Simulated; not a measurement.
All numbers below come from DFT PBE, scalar-relativistic, plane waves, PAW. All cells share a 420 eV cutoff and Γ-centred k meshes spaced at most about 0.3 Å⁻¹ (about 0.25 or finer for metals, 2π included). No spin polarisation.

These are static total energies at zero pressure.

Two relaxed structures of Be₆Tl:

A.

```
CELL_PARAMETERS angstrom
4.73608 0.00000 0.00000
0.00000 4.73608 0.00000
0.00000 0.00000 4.73608
ATOMIC_POSITIONS crystal
Be 0.00000 0.50000 0.50000
Be 0.50000 0.00000 0.50000
Be 0.50000 0.50000 0.00000
Be 0.50000 0.00000 0.00000
Be 0.00000 0.50000 0.00000
Be 0.00000 0.00000 0.50000
Tl 0.00000 0.00000 0.00000
```

B.

```
CELL_PARAMETERS angstrom
5.08196 0.00000 0.00000
0.00000 5.08196 0.00000
0.00000 0.00000 5.08196
ATOMIC_POSITIONS crystal
Be 0.19982 0.50000 0.50000
Be 0.50000 0.50000 0.80018
Be 0.50000 0.50000 0.19982
Be 0.50000 0.19982 0.50000
Be 0.50000 0.80018 0.50000
Be 0.80018 0.50000 0.50000
Tl 0.00000 0.00000 0.00000
```

Task: Which form is favoured at zero pressure, and by what margin per atom?

Result: B is lower, by 117 meV/atom. A has space group Pm-3m (No. 221), 15.2 Å³/atom and no gap on its mesh; B has space group Pm-3m (No. 221), 18.7 Å³/atom and no gap. Counting all near atoms (those within 1.25 times the shortest distance at each site; a slash parts the counts of unlike sites), A has Be 4/6, Tl 6 and B has Be 5, Tl 24. The lower one is the more open, so pressure narrows the difference. Even the lower one lies +1.18 eV/atom against the reference forms of the elements (uncorrected), so neither is stable at this level. In A, Be on its first site is surrounded by 4 Be at 2.37 Å; Be on its second site has 2 Tl at 2.37 Å and 4 Be at 2.37 Å; Tl is surrounded by 6 Be at 2.37 Å. In B, Be has 1 Be at 2.03 Å, 4 Be at 2.16 Å, 1 Be at 3.05 Å and 4 Tl at 3.73 Å; Tl has 24 Be at 3.73 Å (long against the sum of covalent radii). Both come from invented guesses. Shaken at random and relaxed again, A falls into a cell with space group Cm (No. 8), 0.95 eV/atom lower and the lowest form computed, so it is a saddle point or a shallow minimum.

Spin–orbit coupling, which can matter for Tl, is left out. Tl stands nearly free of neighbours here, and without spin polarisation the energy of such atoms comes out too high. Cells without such a test can be saddle points. Some candidate types were left out of the draw beforehand, so a known form may be missing.
